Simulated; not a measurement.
# SiSn₇ polymorphs, one row open

The calculation used an electronic-structure code, DFT PBE, scalar-relativistic, plane waves, PAW. All cells share a 420 eV cutoff and Γ-centred k meshes spaced about 0.3 Å⁻¹ or finer (0.25 for metals, 2π included). No spin polarisation.

All energies are static (0 K, no zero-point motion). Rows are sorted by volume; energies count from the lowest form computed. Coordination counts Sn atoms around Si (those within 1.25 times the shortest such distance or 1.15 times the sum of covalent radii, 1.27 where that leaves under three; a plus sign parts nearer from farther groups; the shortest distance is added where it exceeds 1.18 times the sum of covalent radii).

| row | form | source | atoms | coordination | V (Å³/atom) | gap on mesh (eV) | ΔE (meV/atom) |
| --- | --- | --- | --- | --- | --- | --- | --- |
| 1 | Im-3m | invented | 8 | Si 8+6 from 3.2 Å | 26.1 | 0 | 145 |
| 2 | P-42m | invented | 8 | Si 4 | 26.8 | 0 | 76 |
| 3 | P6/mmm | invented | 8 | Si 8 from 3.0 Å | 26.9 | 0 | 96 |
| 4 | P-4m2 | invented | 8 | Si 6 from 3.0 Å | 27.0 | 0 | 94 |
| 5 | Pm-3m | invented | 8 | Si 6 from 3.0 Å | 27.9 | 0 | ? |
| 6 | P-43m | invented | 8 | Si 4 | 34.4 | 0 | 0 |

The cell of row 5:

```cif
data_structure
_symmetry_space_group_name_H-M 'P 1'
_symmetry_Int_Tables_number 1
_cell_length_a 6.0676
_cell_length_b 6.0676
_cell_length_c 6.0676
_cell_angle_alpha 90.000
_cell_angle_beta 90.000
_cell_angle_gamma 90.000
_cell_volume 223.38
loop_
_atom_site_label
_atom_site_type_symbol
_atom_site_fract_x
_atom_site_fract_y
_atom_site_fract_z
_atom_site_occupancy
Si1 Si 0.00000 0.00000 0.00000 1
Sn1 Sn 0.00000 0.50000 0.50000 1
Sn2 Sn 0.50000 0.00000 0.50000 1
Sn3 Sn 0.50000 0.50000 0.00000 1
Sn4 Sn 0.50000 0.00000 0.00000 1
Sn5 Sn 0.00000 0.50000 0.00000 1
Sn6 Sn 0.00000 0.00000 0.50000 1
Sn7 Sn 0.50000 0.50000 0.50000 1
```

Problem. Estimate the missing energy, and say where the row ranks.

Solution. 145 meV/atom, which puts it level, within the accuracy, with row 1, the highest in the table. Counting Sn atoms around Si, row 5 has Si 6 from 3.0 Å and the lowest form (row 6) has Si 4.

An observed structure of this formula, if there is one, may be missing.

For metals, differences of a few meV/atom aren't resolved. The zero gap of P-43m may come from the functional, which often closes small gaps. Even the lowest of the cells shown lies +0.06 eV/atom against the elements. Cells relaxed within their symmetry can be saddle points. Some types were kept out of the candidates beforehand, so the set may lack a known form.

The open P-43m form is lowest by 76 meV/atom, and its large volume and fourfold Si suggest a diamond-like network. That is what four valence electrons per atom favour: directed sp³ bonds fill the bonding states, while denser packing gives up part of this covalent energy for more numerous, weaker contacts. Coordination of Si alone doesn't set the order, however. P-42m also has fourfold Si yet lies well above P-43m, and sixfold Pm-3m is level with the much more highly coordinated Im-3m.

Pm-3m is a simple cubic arrangement, whose right angles suit p bonding with about three p electrons per atom, as in group 15. Group 14 atoms have too few unless s electrons are promoted, which probably explains its high energy. Its Si–Sn contacts are also long for covalent bonds, so the small Si atom is poorly held on a site sized for Sn. The ranking doesn't settle which form is favoured on warming, since vibrational entropy can favour denser, metallic packing, as it does in tin itself.

Wall time of the runs, where recorded: PBE cell relaxation (12 runs, 8 atoms), 12 s to 6.2 min each on one thread; PBE phonon run, 7.2 min on 3 threads. They ran on Intel Xeon Platinum 8259CL (Skylake/Cascade Lake). Launch command of the longest: `dft run input.yaml --threads 3 --pin off --max-ram 7680MiB --backend cpu --events-out ev --progress --plain --runs-dir out`. This isn't a like-for-like benchmark. The hosts were shared, and the program was a development build.
